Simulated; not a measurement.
**Polymorphs of Y2CdO4**

Computed with DFT PBE, scalar-relativistic, plane waves, PAW. All cells share a 420 eV cutoff and Γ-centred k meshes spaced at most about 0.3 Å⁻¹ (2π included). No spin polarisation.

Energies over the elements count from the elements' standard structures at the same level (O₂ as a molecule), with no fitted energy shifts.

Temperature and zero-point effects are left out. Only the structures computed here compete, so a lower one can exist. Kohn–Sham gaps at this level usually fall short of measured ones.

Invented guesses were relaxed alike, and ends that match in structure were merged. ΔE counts from the first row. Coordination counts O atoms around Cd and Y (those within 1.25 times the shortest such distance or 1.15 times the sum of covalent radii; a plus sign parts nearer from farther groups; the shortest distance is added where it is long for a bond; a slash parts the counts of unlike sites).

```csv
#,reached from,type and space group,atoms,Å³/atom,coordination,ΔE (meV/atom),gap on mesh (eV)
1,ZnIn2S4 type (P3m1),P3m1 (No. 156),7,16.0,"Y 5/6, Cd 4",0,1.95
2,K4ZnAs2 type (R-3m),R-3m (No. 166),7,14.3,"Y 3+4, Cd 6 from 2.5 Å",56,2.02
3,Mn2SnS4 type (P2/m),P2/m (No. 10),7,15.9,"Y 6, Cd 2+4",72,2.34
```

The lowest: Space group P3m1 (No. 156), trigonal, a = 3.675 Å, c = 9.593 Å. Y on its first site is surrounded by 6 O at 2.34–2.38 Å; Y on its second site is surrounded by 3 O at 2.12 Å and 2 O at 2.29–2.30 Å; Cd has 4 O at 2.23–2.24 Å; around O on its first site lie 3 Cd at 2.24 Å and 1 Y at 2.30 Å; around O on its second site lie 4 Y at 2.29–2.38 Å; 2 more sites not described. Its energy over the elements is −2.722 eV/atom. It lies below the elements, which doesn't yet make it stable against other compounds or structures. An observed structure of this formula, if there is one, may be missing.

```cif
data_structure
_symmetry_space_group_name_H-M 'P3m1'
_symmetry_Int_Tables_number 156
_cell_length_a 3.6749
_cell_length_b 3.6749
_cell_length_c 9.5927
_cell_angle_alpha 90.000
_cell_angle_beta 90.000
_cell_angle_gamma 120.000
_cell_volume 112.19
loop_
_atom_site_label
_atom_site_type_symbol
_atom_site_symmetry_multiplicity
_atom_site_Wyckoff_symbol
_atom_site_fract_x
_atom_site_fract_y
_atom_site_fract_z
_atom_site_occupancy
Y1 Y 1 c 0.66667 0.33333 0.37701 1
Y2 Y 1 b 0.33333 0.66667 0.02632 1
Cd1 Cd 1 a 0.00000 0.00000 0.71204 1
O1 O 1 b 0.33333 0.66667 0.78659 1
O2 O 1 b 0.33333 0.66667 0.26477 1
O3 O 1 a 0.00000 0.00000 0.47928 1
O4 O 1 a 0.00000 0.00000 0.02200 1
```

The second: Space group R-3m (No. 166), trigonal, a = 3.556 Å, c = 27.329 Å. Around Y lie 3 O at 2.16 Å, 1 O at 2.42 Å, 3 O at 2.59 Å and 1 Cd at 3.01 Å; Cd is surrounded by 6 O at 2.51 Å and 2 Y at 3.01 Å; O on its first site has 3 Cd at 2.51 Å and 3 Y at 2.59 Å; around O on its second site lie 3 Y at 2.16 Å, 1 Y at 2.42 Å and 3 O at 2.70 Å. Counting O atoms around Cd and Y, the first has Y 5/6, Cd 4 and the second has Y 3+4, Cd 6 from 2.5 Å. Cells relaxed within their symmetry can be saddle points.

```
Y Cd O
1.0
     1.77797    1.02651    9.10956
    -1.77797    1.02651    9.10956
     0.00000   -2.05302    9.10956
Y Cd O
2 1 4
Cartesian
  0.0000 0.0000 3.0115
  0.0000 0.0000 24.3172
  0.0000 0.0000 0.0000
  0.0000 0.0000 10.5495
  0.0000 0.0000 5.4303
  0.0000 0.0000 21.8984
  0.0000 0.0000 16.7792
```

Some candidate types were left out of the draw beforehand, so a known form may be missing.
